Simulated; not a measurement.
# The perfect zigzag graphene nanoribbon (N = 5, H edges)

What gap, if any, does the zigzag graphene nanoribbon (N = 5, H edges) have, and how does it change with the functional and under strain?

Main program and level: unnamed code; DFT PBE, plane waves, PAW; relaxation of a wire's period, in the first sound run; inputs show where later runs differ.

## (1) The structure

The cell holds 12 atoms: 2 H and 10 C. Its edges and angles: a = 18.370 Å, b = 7.000 Å, c = 2.460 Å, α = 90.0°, β = 90.0°, γ = 90.0°. Vacuum lies along a and b. The structure's axis is c.

## (2) The relaxed wire

Band widths follow the bond lengths, so the wire is relaxed first. The atoms and the third cell vector are free; the box across stays fixed as vacuum. Moments are seeded so that a magnetic state can form if it lies lower. A Fermi-Dirac smearing is set since the result may be a metal. The pressure printed is a third of the stress's trace over the whole box, vacuum included; only the stress along the axis is relaxed.

The input, input.yaml:

```yaml
crystal:
  lattice:
    - [18.37, 0.0, 0.0]
    - [0.0, 7.0, 0.0]
    - [0.0, 0.0, 2.4595121467]
  atoms:
    - { symbol: H, position: [0.190528035, 0.5, 0.0] }
    - { symbol: C, position: [0.248775177, 0.5, 0.0], spin: 0.5 }
    - { symbol: C, position: [0.403375068, 0.5, 0.0] }
    - { symbol: C, position: [0.480675014, 0.5, 0.0] }
    - { symbol: C, position: [0.635274905, 0.5, 0.0] }
    - { symbol: C, position: [0.71257485, 0.5, 0.0] }
    - { symbol: C, position: [0.28742515, 0.5, 0.5] }
    - { symbol: C, position: [0.364725095, 0.5, 0.5] }
    - { symbol: C, position: [0.519324986, 0.5, 0.5] }
    - { symbol: C, position: [0.596624932, 0.5, 0.5] }
    - { symbol: C, position: [0.751224823, 0.5, 0.5], spin: -0.5 }
    - { symbol: H, position: [0.809471965, 0.5, 0.5] }
magnetization:
  spin_polarized: true
kpoints:
  mp_grid: { grid: [1, 1, 33] }
scf:
  occupations: { method: fermi_dirac, width: 0.05 }
hamiltonian:
  xc: pbe
relax:
  cell: { fix: [a, b, alpha, beta, gamma] }
  max_steps: 60
```

The run is started by

```sh
$ dft run input.yaml --threads 8 --pin off --max-ram 16384MiB --backend cpu --events-out ev --progress --plain --runs-dir out
```

Numbers of over 12 decimals in the logs are rounded to 6 here.

Output:

```text
Engine: dft, aarch64-unknown-linux-gnu
Pseudopotentials: kind: paw
Pseudopotential: H, paw, valence charge 1, recommended cutoff 420 eV (normal), H.paw
Pseudopotential: C, paw, valence charge 4, recommended cutoff 420 eV (normal), C.paw
Functional definition: PBE
  parameter kappa = 0.804
  parameter beta = 0.066725
  exchange = pbe_x(kappa = kappa, mu = beta*pi^2/3)
  correlation = pbe_c(beta = beta)
Crystal: 12 atoms, lattice volume = 316.269 Å³
Basis set: ecut = 420 eV, 6139 PW (Γ), exchange–correlation on 250×96×36 points (8 copies of the dense FFT grid, shifted against one another)
Bands: 34, of which v1, the nominal top of the filled ones, is band 21 counted from 1 (20 counted from 0)
Symmetry: 4 space group operations
Space group: Pmm2 (ITA 25), of the structure as read, at distance tolerance 6.8e-5 Å
Magnetic group: BNS 51.293 (UNI 391), of the structure as read, at distance tolerance 6.8e-5 Å
k-points: 17 of 33
Non-local potential: H, projectors of the file, l = 0: 2, l = 1: 1
Non-local potential: C, projectors of the file, l = 0: 2, l = 1: 2, l = 2: 1
PAW form: soft (Blöchl's): semilocal exchange-correlation on the pseudo side does not see the compensation charge
PAW one-centre angular grid: H, 110 points (default); XC on 64 Gauss nodes
PAW one-centre angular grid: C, 110 points (default); XC on 64 Gauss nodes
Initial density: superposition of atomic densities (neutral atoms: chi_scale 0, normalization atom)
Starting moments: Σ|m| = 1 μB on 2 of 12 sites
Starting magnetic order: antiferromagnet; an inversion exchanges its spin sublattices: spin-degenerate at every k-point
Initial wavefunctions: pseudopotential atomic-orbital guess
Functional: x = pbe(κ = 0.804, μ = 0.219515), c = pbe(β = 0.066725)
SCF iter   1: F=—  HF=-2547.567210 eV  |F-HF|=—  |Δ(HF+E_count)|=         —  Δρ=3.77e-2 (↑3.77e-2 ↓3.77e-2)  dr2=1.74e1  dr2_m=6.76e-2  M=0.000 μB ∫|m|=0.665 μB  β_m=0.30  ethr=3.10e-3  ⟨swp⟩=7.3  Hψ=6226  notcnv=0  defer=45
preconditioner: auto → Resta (q_TF=auto, 1.949 Å⁻¹)  ε∞=1.7  [insulator: Δε(μ)=0.423 eV  Ē_g=16.364 eV  σ=0.050 eV  W_gap=0.97  n_scr=42 (ndim 8)  ℏωp=13.5 eV  f_vac=0.568  D(μ)=0.15/eV (n_scr^D=0)  ε∞_Penn≈1.7  vacuum switching on, ρ_ref=1.9e-2 e/Å³]
spin=Collinear: Resta preconditioning applied to the charge; magnetization (m = ρ↑ − ρ↓) channel mixes plain (no charge-response kernel on spin).
SCF iter   2: F=—  HF=-2543.221019 eV  |F-HF|=—  |Δ(HF+E_count)|=    4.35e0  Δρ=2.42e-2 (↑2.42e-2 ↓2.42e-2)  dr2=6.75e0  dr2_m=3.61e-2  M=0.000 μB ∫|m|=0.683 μB  β_m=0.30  ethr=3.10e-3  ⟨swp⟩=3.0  Hψ=2510  notcnv=0  defer=210
SCF iter   3: F=—  HF=-2540.695154 eV  |F-HF|=—  |Δ(HF+E_count)|=    2.53e0  Δρ=5.90e-3 (↑5.89e-3 ↓5.90e-3)  dr2=2.03e-1  dr2_m=2.01e-2  M=-0.000 μB ∫|m|=0.688 μB  β_m=0.30  ethr=3.10e-3  ⟨swp⟩=4.4  Hψ=2979  notcnv=0  defer=216
SCF iter   4: F=—  HF=-2540.666956 eV  |F-HF|=—  |Δ(HF+E_count)|=   2.82e-2  Δρ=2.52e-3 (↑2.52e-3 ↓2.52e-3)  dr2=2.86e-2  dr2_m=1.08e-2  M=0.000 μB ∫|m|=0.709 μB  β_m=1.00  ethr=4.83e-4  ⟨swp⟩=3.8  Hψ=2148  notcnv=0  defer=196
SCF iter   5: F=—  HF=-2540.676104 eV  |F-HF|=—  |Δ(HF+E_count)|=   9.15e-3  Δρ=9.22e-4 (↑9.22e-4 ↓9.17e-4)  dr2=3.92e-3  dr2_m=5.89e-4  M=-0.000 μB ∫|m|=0.764 μB  β_m=0.30  ethr=6.81e-5  ⟨swp⟩=2.5  Hψ=1930  notcnv=0  defer=196
SCF iter   6: F=—  HF=-2540.677381 eV  |F-HF|=—  |Δ(HF+E_count)|=   1.28e-3  Δρ=5.78e-4 (↑5.71e-4 ↓5.78e-4)  dr2=1.22e-3  dr2_m=4.39e-4  M=0.000 μB ∫|m|=0.775 μB  β_m=1.00  ethr=9.33e-6  ⟨swp⟩=1.3  Hψ=1164  notcnv=0  defer=196
SCF iter   7: F=—  HF=-2540.678504 eV  |F-HF|=—  |Δ(HF+E_count)|=   1.12e-3  Δρ=2.22e-4 (↑2.22e-4 ↓2.04e-4)  dr2=6.93e-5  dr2_m=1.12e-4  M=-0.000 μB ∫|m|=0.807 μB  β_m=1.00  ethr=2.90e-6  ⟨swp⟩=2.0  Hψ=1674  notcnv=0  defer=196
SCF iter   8: F=—  HF=-2540.678697 eV  |F-HF|=—  |Δ(HF+E_count)|=   1.94e-4  Δρ=1.25e-4 (↑1.14e-4 ↓1.25e-4)  dr2=2.27e-5  dr2_m=3.44e-5  M=0.000 μB ∫|m|=0.825 μB  β_m=1.00  ethr=1.65e-7  ⟨swp⟩=2.0  Hψ=1772  notcnv=0  defer=196
SCF iter   9: F=—  HF=-2540.678794 eV  |F-HF|=—  |Δ(HF+E_count)|=   9.70e-5  Δρ=6.88e-5 (↑6.88e-5 ↓6.69e-5)  dr2=6.50e-6  dr2_m=1.06e-5  M=-0.000 μB ∫|m|=0.835 μB  β_m=1.00  ethr=5.40e-8  ⟨swp⟩=2.0  Hψ=1714  notcnv=0  defer=196
SCF iter  10: F=—  HF=-2540.678853 eV  |F-HF|=—  |Δ(HF+E_count)|=   5.91e-5  Δρ=3.45e-5 (↑3.45e-5 ↓3.40e-5)  dr2=2.97e-7  dr2_m=3.30e-6  M=-0.000 μB ∫|m|=0.841 μB  β_m=0.30  ethr=1.55e-8  ⟨swp⟩=2.0  Hψ=1679  notcnv=0  defer=196
Mixer restart at iter 10: flushing history
spin-set hold released at iteration 10 (site moments contracting): the magnetisation degrees of freedom join the quasi-Newton model from the next iteration; the mixer history was flushed
SCF iter  11: F=—  HF=-2540.678887 eV  |F-HF|=—  |Δ(HF+E_count)|=   3.31e-5  Δρ=3.05e-5 (↑3.03e-5 ↓3.05e-5)  dr2=1.14e-7  dr2_m=2.63e-6  M=0.000 μB ∫|m|=0.842 μB  β_m=0.65  ethr=7.06e-10  ⟨swp⟩=2.6  Hψ=1821  notcnv=0  defer=196
SCF iter  12: F=—  HF=-2540.678924 eV  |F-HF|=—  |Δ(HF+E_count)|=   3.72e-5  Δρ=1.78e-5 (↑1.78e-5 ↓1.29e-5)  dr2=2.22e-6  dr2_m=6.17e-7  M=-0.000 μB ∫|m|=0.846 μB  β_m=0.63  ethr=2.72e-10  ⟨swp⟩=3.0  Hψ=2295  notcnv=0  defer=196
SCF iter  13: F=—  HF=-2540.678924 eV  |F-HF|=—  |Δ(HF+E_count)|=   1.62e-7  Δρ=1.39e-5 (↑1.04e-5 ↓1.39e-5)  dr2=7.27e-7  dr2_m=4.11e-7  M=0.000 μB ∫|m|=0.847 μB  β_m=0.77  ethr=2.72e-10  ⟨swp⟩=3.0  Hψ=1994  notcnv=0  defer=196
SCF iter  14: F=—  HF=-2540.678925 eV  |F-HF|=—  |Δ(HF+E_count)|=   9.34e-7  Δρ=8.89e-6 (↑8.89e-6 ↓6.16e-6)  dr2=1.78e-6  dr2_m=9.38e-8  M=-0.000 μB ∫|m|=0.848 μB  β_m=0.54  ethr=2.72e-10  ⟨swp⟩=3.4  Hψ=2235  notcnv=0  defer=196
SCF iter  15: F=—  HF=-2540.678925 eV  |F-HF|=—  |Δ(HF+E_count)|=   1.41e-7  Δρ=2.12e-6 (↑2.12e-6 ↓1.81e-6)  dr2=1.95e-8  dr2_m=9.63e-9  M=-0.000 μB ∫|m|=0.849 μB  β_m=0.58  ethr=2.38e-10  ⟨swp⟩=2.8  Hψ=4078  notcnv=0
SCF iter  16: F=—  HF=-2540.678925 eV  |F-HF|=—  |Δ(HF+E_count)|=   2.00e-8  Δρ=6.04e-7 (↑6.04e-7 ↓5.27e-7)  dr2=5.92e-9  dr2_m=4.84e-10  M=-0.000 μB ∫|m|=0.849 μB  β_m=0.49  ethr=4.65e-11  ⟨swp⟩=4.0  Hψ=3138  notcnv=0
SCF iter  17: F=-2540.678925 eV  HF=-2540.678925 eV  |F-HF|=8.28e-11  |Δ(HF+E_count)|=  1.52e-10  Δρ=1.75e-7 (↑1.72e-7 ↓1.75e-7)  dr2=3.95e-11  dr2_m=7.74e-11  M=-0.000 μB ∫|m|=0.849 μB  ethr=1.41e-11  ⟨swp⟩=3.0  Hψ=2698  notcnv=0
SCF 1 converged in 17 iterations: F = -2540.678925 eV  dr2 = 3.95e-11
  greatest PAW one-centre occupation: 0.678 electrons in one spin orbital (limit 2), on the C atom at site 10 (counted from 0), in its partial waves of l = 0
[...]
Initial wavefunctions: pseudopotential atomic-orbital guess (no wavefunctions were taken with the density)
iter 1 solved again at ethr=3.17e-7 eV; its pass at ethr=3.10e-3 eV (dr2=1.33e-4 eV) is discarded
SCF iter   1: F=—  HF=-2540.740253 eV  |F-HF|=—  |Δ(HF+E_count)|=         —  Δρ=7.34e-6 (↑7.34e-6 ↓7.34e-6)  dr2=3.23e-8  dr2_m=3.28e-10  M=0.000 μB ∫|m|=0.818 μB  β_m=0.30  ethr=3.17e-7  ⟨swp⟩=4.9  Hψ=10700  notcnv=0  defer=2
eigensolver tolerance schedule: the retry pair's looser diagonalisation over-reported the residual by 4124.84 of it (diagonalisation noise at 0.73 of the residual, at the tolerance the schedule requests for it); recorded, not acted on — ethr = c·dr2/N_el stays at c = 1.0e-1
preconditioner: auto → Resta (q_TF=auto, 1.948 Å⁻¹)  ε∞=1.9  [insulator: Δε(μ)=0.514 eV  Ē_g=14.167 eV  σ=0.050 eV  W_gap=0.99  n_scr=42 (ndim 8)  ℏωp=13.5 eV  f_vac=0.621  D(μ)=0.06/eV (n_scr^D=0)  ε∞_Penn≈1.9  vacuum switching on, ρ_ref=1.5e-2 e/Å³]
spin=Collinear: Resta preconditioning applied to the charge; magnetization (m = ρ↑ − ρ↓) channel mixes plain (no charge-response kernel on spin).
SCF iter   2: F=—  HF=-2540.740247 eV  |F-HF|=—  |Δ(HF+E_count)|=   6.39e-6  Δρ=5.13e-6 (↑5.13e-6 ↓5.13e-6)  dr2=1.40e-8  dr2_m=1.67e-10  M=-0.000 μB ∫|m|=0.818 μB  β_m=0.49  ethr=7.69e-11  ⟨swp⟩=3.3  Hψ=2377  notcnv=0  defer=2
SCF iter   3: F=—  HF=-2540.740293 eV  |F-HF|=—  |Δ(HF+E_count)|=   4.62e-5  Δρ=2.13e-6 (↑2.12e-6 ↓2.13e-6)  dr2=4.28e-9  dr2_m=6.44e-11  M=0.000 μB ∫|m|=0.819 μB  β_m=0.55  ethr=3.34e-11  ⟨swp⟩=2.8  Hψ=2058  notcnv=0  defer=2
SCF iter   4: F=—  HF=-2540.740310 eV  |F-HF|=—  |Δ(HF+E_count)|=   1.70e-5  Δρ=4.88e-7 (↑4.88e-7 ↓4.41e-7)  dr2=2.75e-9  dr2_m=2.44e-11  M=-0.000 μB ∫|m|=0.819 μB  β_m=0.45  ethr=1.02e-11  ⟨swp⟩=2.6  Hψ=2016  notcnv=0  defer=2
SCF iter   5: F=—  HF=-2540.740311 eV  |F-HF|=—  |Δ(HF+E_count)|=   5.83e-7  Δρ=2.06e-7 (↑1.81e-7 ↓2.06e-7)  dr2=3.98e-10  dr2_m=1.60e-11  M=0.000 μB ∫|m|=0.819 μB  β_m=0.49  ethr=6.56e-12  ⟨swp⟩=1.9  Hψ=1431  notcnv=0  defer=2
SCF iter   6: F=—  HF=-2540.740311 eV  |F-HF|=—  |Δ(HF+E_count)|=   2.30e-8  Δρ=1.19e-7 (↑1.19e-7 ↓1.11e-7)  dr2=1.27e-10  dr2_m=9.68e-12  M=-0.000 μB ∫|m|=0.819 μB  β_m=0.57  ethr=1.00e-12  ⟨swp⟩=2.5  Hψ=1894  notcnv=0  defer=2
iter 7 met the thresholds in force, and the SCF goes on: an eigenvalue changes by 0.08 meV, over its tolerance of 0.05 meV (output.eigenvalues, Limitations)
SCF iter   7: F=-2540.740311 eV  HF=-2540.740311 eV  |F-HF|=2.52e-9  |Δ(HF+E_count)|=  5.55e-10  Δρ=4.45e-8 (↑4.23e-8 ↓4.45e-8)  dr2=9.21e-12  dr2_m=3.60e-12  M=0.000 μB ∫|m|=0.819 μB  β_m=0.58  ethr=1.00e-12  ⟨swp⟩=4.0  Hψ=3103  notcnv=0
iter 8 met the thresholds in force, and the SCF goes on: an eigenvalue changes by 0.08 meV, over its tolerance of 0.05 meV (output.eigenvalues, Limitations)
SCF iter   8: F=-2540.740311 eV  HF=-2540.740311 eV  |F-HF|=1.34e-9  |Δ(HF+E_count)|=   1.19e-9  Δρ=2.54e-8 (↑2.54e-8 ↓2.38e-8)  dr2=9.35e-13  dr2_m=1.40e-12  M=-0.000 μB ∫|m|=0.819 μB  β_m=1.00  ethr=1.00e-12  ⟨swp⟩=3.0  Hψ=3447  notcnv=0
Mixer restart at iter 8: flushing history
SCF iter   9: F=-2540.740311 eV  HF=-2540.740311 eV  |F-HF|=1.46e-11  |Δ(HF+E_count)|=   1.37e-9  Δρ=1.91e-8 (↑1.34e-8 ↓1.91e-8)  dr2=4.28e-12  dr2_m=4.31e-13  M=0.000 μB ∫|m|=0.819 μB  ethr=1.00e-12  ⟨swp⟩=2.8  Hψ=3404  notcnv=0
SCF 6 converged in 9 iterations: F = -2540.740311 eV  dr2 = 4.28e-12
relax step   6: F+E_penalty+E_count = -2540.74031064 eV  Δ(F+E_penalty+E_count) = -4.577e-4 eV  max|allowed force component| = 2.460e-3 eV/Å  Δτ_max = 0.0000 Å  P = +0.042 GPa  Ω = 316.764 Å³  fix = [a, b, alpha, beta, gamma]  reactions: a +0.007, b +0.115 GPa  stress off target by 3.84e-3 GPa on what of the cell is left free  SCF on the basis re-selected at this cell (its energy is not comparable with the rows above)  (9 SCF iters)
basis re-selected at this cell: Δ(F+E_penalty+E_count) = -4.577e-4 eV, ΔP = +0.001 GPa vs the last step (what re-selecting the basis moved, of the pressure what is left beyond the Pulay correction that the steps carried, after the strain that the cell walked since its last selection, with what the two solves' SCF thresholds leave and, on support functions, any second-order correction that the steps lacked; it is no m [...]
SCF converged after 9 iterations
an eigenvalue changed by more than its tolerance at an iteration that met the thresholds in force, so the SCF went on 2 times, its first undamped step at iteration 8: the last check found none over its tolerance
Magnetization: 0.0000 μB (21.0000 up, 21.0000 down)
Absolute magnetization: 0.8185 μB (∫|ρ↑−ρ↓|, with the PAW one-centre terms)
Spin contamination: 0.2448 ħ² per cell (⟨S²⟩ above its minimum at these occupations)
Per-site moments (μB) at R_I (Å): [(-0.00206378, 0.450517), (0.053517, 0.450517), (-0.013210, 0.585717), (0.013318, 0.586161), (-0.028499, 0.585717), (0.022675, 0.580648), (-0.022675, 0.580648), (0.028499, 0.585717), (-0.013318, 0.586161), (0.013210, 0.585717), (-0.053517, 0.450518), (0.00206379, 0.450518)]
Free energy (F): -2540.740311 eV
Harris-Foulkes:  -2540.740311 eV  (|F-HF|=1.46e-11)
Internal energy: -2540.739306 eV  (E = F + TS)
E sigma→0 (E₀):  -2540.739808 eV
Entropy (-TS):   -0.001005 eV (-0.084 meV/atom)
Fermi energy:    -0.820678 eV
--- Per-component energies (eV) ---
  E_band       = -405.779449
  E_kinetic    = 933.973349
  E_local      = -8767.089093  (includes V_loc(G=0)·N_el)
  E_nonlocal   = 276.502613
  E_hartree    = 3917.977737
  E_xc         = -496.864768
  E_vxc        = -615.808359  (∫ρ·V_xc dr)
  E_paw        = -994.469570  (= ΣΔE_a)
  E_vpaw       = -69.310736  (= ΣTr[D̂ρ^β])
  E_aug_tail   = -0.002661  (compensation charges beyond the density's cutoff)
  E_ewald      = 2589.233086
  E_smearing   = -0.001005  (= −TS)
  E_closure    = -0.000000  (closes the sum)
  Σ components = -2540.740311   (vs F -2540.740311, Δ=0.00e0)
--- Forces (eV/Å), atoms counted from 1 ---
  atom   1  H      0.00131991    -0.00000000     0.00000000
  atom   2  C     -0.00246041     0.00000000    -0.00000000
  atom   3  C     -0.00134056     0.00000000    -0.00000000
  atom   4  C      0.00102009    -0.00000000     0.00000000
  atom   5  C     -0.00122581     0.00000000    -0.00000000
  atom   6  C      0.00034526    -0.00000000     0.00000000
  atom   7  C     -0.00035572     0.00000000    -0.00000000
  atom   8  C      0.00124760    -0.00000000     0.00000000
  atom   9  C     -0.00099278     0.00000000    -0.00000000
  atom  10  C      0.00136247    -0.00000000     0.00000000
  atom  11  C      0.00244564    -0.00000000     0.00000000
  atom  12  H     -0.00136573     0.00000000    -0.00000000
  max |Σ_I F_I| component: 2.51e-8 eV/Å
--- Stress (GPa, compression-positive) ---
        0.007113      -0.000000       0.000000
       -0.000000       0.115045       0.000000
        0.000000       0.000000       0.003841
  P = ⅓ Tr σ = 0.0420 GPa (0.420 kbar)
--- Relaxed structure (5 steps of the walk, 5 accepted, 1 SCFs on fresh bases) ---
  F+E_penalty+E_count = -2540.74031064 eV   max|allowed force component| = 2.460e-3 eV/Å   (the final SCF, on the basis selected at the relaxed cell)
  cell:  # Å, volume = 316.7641 Å³
    - [18.37, 0, 0]
    - [0, 7.0, 0]
    - [0, 0, 2.463365]
  atoms:
    - { symbol: H, position: [0.189149, 0.500000, 0.0] }
    - { symbol: C, position: [0.248603, 0.500000, 0.0] }
    - { symbol: C, position: [0.402734, 0.500000, 0] }
    - { symbol: C, position: [0.480712, 0.500000, 0] }
    - { symbol: C, position: [0.635725, 0.500000, 0] }
    - { symbol: C, position: [0.714301, 0.500000, 0] }
    - { symbol: C, position: [0.285699, 0.500000, 0.5] }
    - { symbol: C, position: [0.364275, 0.500000, 0.5] }
    - { symbol: C, position: [0.519288, 0.500000, 0.5] }
    - { symbol: C, position: [0.597266, 0.500000, 0.5] }
    - { symbol: C, position: [0.751397, 0.500000, 0.5] }
    - { symbol: H, position: [0.810851, 0.500000, 0.5] }
```

It took 43 s on 8 threads of Arm Neoverse V1, shared host; peak memory 0.94 GiB.

Step by step:

```
step  energy less that of the first step (eV)  largest force component (eV/Å)  pressure (GPa)  volume (Å³)
   1                                   0.0000                          1.6286            0.62       316.27
   2                                  -0.0485                          0.7610            0.20       316.73
   3                                  -0.0610                          0.0341            0.11       316.60
   4                                  -0.0610                          0.0043            0.05       316.71
   5                                  -0.0609                          0.0023            0.04       316.76
  6*                                  -0.0614                          0.0025            0.04       316.76
```

Relaxation steps marked * repeat the geometry before them on a plane-wave basis chosen anew for their cell, so energy and pressure can jump there.

Forces are held to the 4 operations that the run works with; a distortion that breaks them can't arise in this run.

```
cell as run  before  after  change
      c (Å)   2.460  2.463  +0.2 %
```

The atoms that moved most (Å, along periodic axes as changes of fractional coordinates times the final cell, across vacuum about the mean position):

```
atom      dx     dy     dz  length
  C6   0.032  0.000  0.000   0.032
  C7  -0.032  0.000  0.000   0.032
 H12   0.025  0.000  0.000   0.025
  H1  -0.025  0.000  0.000   0.025
  C3  -0.012  0.000  0.000   0.012
 C10   0.012  0.000  0.000   0.012
  C8  -0.008  0.000  0.000   0.008
  C5   0.008  0.000  0.000   0.008
```

Numbers from this step:

- energy at zero smearing: -2540.7398 eV
- absolute moment: 0.8185 μB
- cell length along the wire: 2.463 Å

The cell's length comes to 2.463 Å with an absolute moment of 0.82 μB a cell.

(Continued in part 2 of 4.)

[Logs are printed without paths, hosts, clocks, repeated set-up lines and the standing remarks that a program may print on its own settings, such as how far it seeks lower states.]

[Hosts, paths, dates, database ids (printed as entryN), source tags and the programs' standing remarks are cut or masked in the printed files.]
